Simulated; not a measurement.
Rb2LiGaF6: Coordination and Ga-69 quadrupole coupling

Cell: a COD entry, ions relaxed with PBE at fixed cell.

Space group R-3m:H (No. 166); a = 5.8630, c = 28.5630 Å, γ = 120.00°.

```csv
site,Wyckoff,site symmetry,x,y,z
Rb1,6c,3m,0.0000,0.0000,0.1276
Rb3,6c,3m,0.0000,0.0000,0.2833
Li,6c,3m,0.0000,0.0000,0.4039
Ga7,3a,-3m,0.0000,0.0000,0.0000
Ga8,3b,-3m,0.0000,0.0000,0.5000
F9,18h,.m,0.1493,0.8507,0.4591
F15,18h,.m,0.1763,0.8237,0.6283
```

One atom of each set is listed; the run and its k-mesh use a cell of 20 atoms with edges of 10.10, 10.10, 10.10 Å.

All values are calculated (DFT, r2SCAN, plane waves and PAW, scalar-relativistic, 500 eV cutoff, Γ-centred 5×5×5 k-points, Fermi–Dirac smearing 0.02 eV), not measured.

Q(Ga-69) = 171.0 mb.

Problem. Rank these Ga sites by |C_Q|, smallest first.
A. Ga7: 6 F at 1.93 Å
B. Ga8: 6 F at 1.91 Å

Solution. A (3.19 MHz, η = 0.00), B (7.39 MHz, η = 0.00).

An axis of threefold or higher order runs through Ga7 and Ga8, so V_zz lies along it and η is zero. Like point charges on the first shell alone (each adding as 1/d³) would give the same order.

The largest force is 0.4 eV/Å, so the atoms aren't at the calculated equilibrium and relaxing them would move these values.

Timing: the run behind this (20 atoms in its input) took 90 s (wall time) on one thread of Arm Neoverse V2, with a peak memory of 1.4 GiB. The command was `dft run input.yaml --threads 1 --pin off --max-ram 3072MiB --backend cpu --events-out ev --progress --plain --runs-dir out`. The host was shared, so the time is rough. The program was a development build.
